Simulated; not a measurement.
Input

```yaml
crystal:
  lattice:
    - [0.0, 3.0393117092, 3.0393117092]
    - [3.0393117092, 0.0, 3.0393117092]
    - [3.0393117092, 3.0393117092, 0.0]
  atoms:
    - { symbol: Ta, position: [0.125, 0.125, 0.125] }
    - { symbol: Ta, position: [0.875, 0.875, 0.875] }
hamiltonian:
  xc: rpbe
  pseudopotentials:
    kind: paw
    paw:
      Ta: "pseudopotentials/Ta.paw"
basis:
  ecutwfc: 420
  fft_grid_basis: typed
kpoints:
  mp_grid: { grid: [10, 10, 10], shift: [0, 0, 0] }
magnetization:
  spin_polarized: false
scf:
  occupations: { method: fermi_dirac, width: 0.1 }
  lower_state_search: "off"
output:
  stress: true
  write_density: true
  write_potential: true
  elf: true
  volumetric_format: npy
```

Terminal output

```
Engine: dft, aarch64-unknown-linux-gnu
Pseudopotentials: kind: paw
Pseudopotential: Ta, paw, valence charge 13, recommended cutoff 420 eV (normal) 
Functional definition: RPBE
  parameter kappa = 0.804
  parameter beta = 0.06672455060314922
  exchange = rpbe_x(kappa = kappa, mu = beta*pi^2/3)
  correlation = pbe_c(beta = beta)
Crystal: 2 atoms, lattice volume = 56.151 Å³
Basis set: ecut = 420 eV, 1067 PW (Γ)
Bands: 17, of which v1, the nominal top of the filled ones, is band 13 counted from 1 (12 counted from 0)
Symmetry: 48 space group operations
Space group: Fd-3m (ITA 227), of the structure as read, at distance tolerance 3.8e-5 Å
k-points: 47 of 1000
Non-local potential: Ta, projectors of the file, l = 0: 3, l = 1: 2, l = 2: 2, l = 3: 1
PAW form: soft (Blöchl's): semilocal exchange-correlation on the pseudo side does not see the compensation charge
PAW frozen core: Ta, regenerated for the run's functional, and the local potential with it (the file was generated under x = pbe(κ = 0.804, μ = 0.2195149727645171), c = pbe(β = 0.06672455060314922))
PAW one-centre angular grid: Ta, 590 points (default); XC on 64 Gauss nodes
Initial density: superposition of atomic densities (neutral atoms: chi_scale 0, normalization atom), corrected by the library's trained network
Initial wavefunctions: pseudopotential atomic-orbital guess
Functional: x = rpbe, c = pbe(β = 0.06672455060314922)
SCF iter   1: F=—  HF=-19883.948456 eV  |F-HF|=—  |Δ(HF+E_count)|=         —  Δρ=5.81e-3  dr2=1.87e-2  ethr=1.77e-3  ⟨swp⟩=5.0  Hψ=3901  notcnv=0
SCF iter   2: F=—  HF=-19883.947971 eV  |F-HF|=—  |Δ(HF+E_count)|=   4.85e-4  Δρ=3.37e-3  dr2=7.30e-3  ethr=7.19e-5  ⟨swp⟩=1.1  Hψ=1184  notcnv=0
SCF iter   3: F=—  HF=-19883.948144 eV  |F-HF|=—  |Δ(HF+E_count)|=   1.74e-4  Δρ=5.55e-4  dr2=2.44e-4  ethr=2.81e-5  ⟨swp⟩=2.0  Hψ=1024  notcnv=0
SCF iter   4: F=—  HF=-19883.948270 eV  |F-HF|=—  |Δ(HF+E_count)|=   1.25e-4  Δρ=1.84e-4  dr2=1.84e-5  ethr=9.37e-7  ⟨swp⟩=2.0  Hψ=1015  notcnv=0
SCF iter   5: F=—  HF=-19883.948293 eV  |F-HF|=—  |Δ(HF+E_count)|=   2.33e-5  Δρ=2.76e-5  dr2=2.80e-7  ethr=7.06e-8  ⟨swp⟩=2.0  Hψ=1049  notcnv=0
SCF iter   6: F=-19883.948293 eV  HF=-19883.948293 eV  |F-HF|=9.47e-9  |Δ(HF+E_count)|=   4.92e-7  Δρ=3.34e-6  dr2=3.29e-9  ethr=3.85e-10  ⟨swp⟩=9.4  Hψ=5457  notcnv=0
SCF 1 converged in 6 iterations: F = -19883.948293 eV  dr2 = 3.29e-9
SCF converged after 6 iterations
Free energy (F): -19883.948293 eV
Harris-Foulkes:  -19883.948293 eV  (|F-HF|=9.47e-9)
Internal energy: -19883.818215 eV  (E = F + TS)
E sigma→0 (E₀):  -19883.883254 eV
Entropy (-TS):   -0.130078 eV (-65.039 meV/atom)
Fermi energy:    10.627025 eV
--- Per-component energies (eV) ---
  E_band       = -410.571787
  E_kinetic    = 727.100956
  E_local      = -1927.857908  (includes V_loc(G=0)·N_el)
  E_nonlocal   = 32.925172
  E_hartree    = 690.789413
  E_xc         = -432.555308
  E_vxc        = -401.195697  (∫ρ·V_xc dr)
  E_paw        = -16817.593203  (= ΣΔE_a)
  E_vpaw       = -223.123358  (= ΣTr[D̂ρ^β])
  E_aug_tail   = 0.000301  (compensation charges beyond the density's cutoff)
  E_ewald      = -2156.571986
  E_core_change = -0.055653  (= ΣΔE_core)
  E_smearing   = -0.130078  (= −TS)
  E_closure    = 0.000000  (closes the sum)
  Σ components = -19883.948293   (vs F -19883.948293, Δ=0.00e0)
--- Stress (GPa, compression-positive) ---
        2.851592      -0.000000       0.000000
       -0.000000       2.851592      -0.000000
       -0.000000      -0.000000       2.851592
  P = ⅓ Tr σ = 2.8516 GPa (28.516 kbar)
--- Band table (eV; the first three rows and the last of 47) ---
  k-point 0: bands = ["-56.6292", "-56.3571", "-23.4972", "-23.4972", "-23.4972", "-22.6730", "-22.6730", "-22.6730", "5.0222", "9.6425", "9.6425", "10.3205", "10.3205", "10.3205", "12.6591", "12.6591", "12.6591"]
  k-point 1: bands = ["-56.6243", "-56.3622", "-23.5067", "-23.5067", "-23.4957", "-22.6756", "-22.6629", "-22.6629", "5.1828", "9.5457", "9.5457", "10.2893", "10.4955", "10.4955", "12.3482", "12.6369", "12.6369"]
  k-point 2: bands = ["-56.6106", "-56.3764", "-23.5305", "-23.5305", "-23.4922", "-22.6821", "-22.6376", "-22.6376", "5.6427", "9.4464", "9.4464", "10.2224", "10.7345", "10.7345", "11.6124", "12.6747", "12.6747"]
  k-point 46: bands = ["-56.4944", "-56.4944", "-23.6807", "-23.6807", "-23.0919", "-23.0919", "-22.4820", "-22.4820", "8.6492", "8.6492", "9.4318", "9.4318", "11.0755", "11.0755", "11.7149", "11.7149", "15.2007"]
```

Run time: the RPBE equation of state behind this (2 atoms in its input) needed 1.4 s of wall time on 2 threads of Arm Neoverse V2. The host was shared with other jobs. The program was a development build.
